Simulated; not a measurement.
All numbers below come from DFT PBE, scalar-relativistic, plane waves, PAW. All cells share a 420 eV cutoff and Γ-centred k meshes spaced about 0.3 Å⁻¹ or finer (0.25 for metals, 2π included). No spin polarisation.

Relaxed structures of Si₄Mo, with energies over the first row. Coordination counts Si atoms around Mo (those within 1.25 times the shortest such distance or 1.15 times the sum of covalent radii; a plus sign parts nearer from farther groups).

```json
{"#": "1", "form": "Immm", "sites": "Si 8l; Mo 2a", "V (Å³/atom)": "16.1", "coordination": "Mo 4+8", "ΔE (meV/atom)": "0"}
{"#": "2", "form": "Fmmm", "sites": "Si 8d, 8h; Mo 4b", "V (Å³/atom)": "16.2", "coordination": "Mo 10", "ΔE (meV/atom)": "88"}
```

A further structure, relaxed alike:

```cif
data_structure
_symmetry_space_group_name_H-M 'I4/mmm'
_symmetry_Int_Tables_number 139
_cell_length_a 3.3308
_cell_length_b 3.3308
_cell_length_c 12.6545
_cell_angle_alpha 90.000
_cell_angle_beta 90.000
_cell_angle_gamma 90.000
_cell_volume 140.39
loop_
_atom_site_label
_atom_site_type_symbol
_atom_site_symmetry_multiplicity
_atom_site_Wyckoff_symbol
_atom_site_fract_x
_atom_site_fract_y
_atom_site_fract_z
_atom_site_occupancy
Si1 Si 4 e 0.00000 0.00000 0.40174 1
Si2 Si 4 e 0.50000 0.50000 0.29008 1
Mo1 Mo 2 a 0.00000 0.00000 0.00000 1
```

Problem. Where does it fall in the ranking, and at what energy?

Solution. It is the lowest, 75 meV/atom below row 1, with space group I4/mmm (No. 139) and 14.0 Å³/atom. Counting Si atoms around Mo, this cell has Mo 10 and row 1 has Mo 4+8. This cell and row 1 both hold Si–Si bonds in all directions. Si on its first site has 2 Si at 2.43–2.49 Å, 4 Mo at 2.66 Å and 4 Si at 2.75 Å; around Si on its second site lie 5 Si at 2.43–2.56 Å, 1 Mo at 2.66 Å and 4 Si at 2.75 Å; Mo has 10 Si at 2.66 Å and 4 Mo at 3.33 Å.

Even the lowest cell shown lies +0.06 eV/atom against the elements' standard structures at this level. Trial moments fell under 0.15 μB along the way in I4/mmm, Immm and Fmmm; another start might hold them. With atoms moved at random, row 1 and the further cell came back. Row 2 had no clear such test and can be a saddle point. Some structure types and database cells were kept out of the candidates from the start, so a known form may be missing.

Wall-clock times, where recorded: PBE single point (3 runs, 5 atoms), 17 to 21 s each on one thread; PBE cell relaxation (3 runs, 5 atoms), 44 s to 2.5 min each on one thread; PBE phonon run, 3.8 min on 3 threads. They ran on Intel Xeon at 2.7 GHz. Launch command of the longest: `dft run input.yaml --threads 3 --pin off --max-ram 7680MiB --backend cpu --events-out ev --progress --plain --runs-dir out`. Each time covers all that its run computed. The hosts were shared with other jobs. The program was a development build.
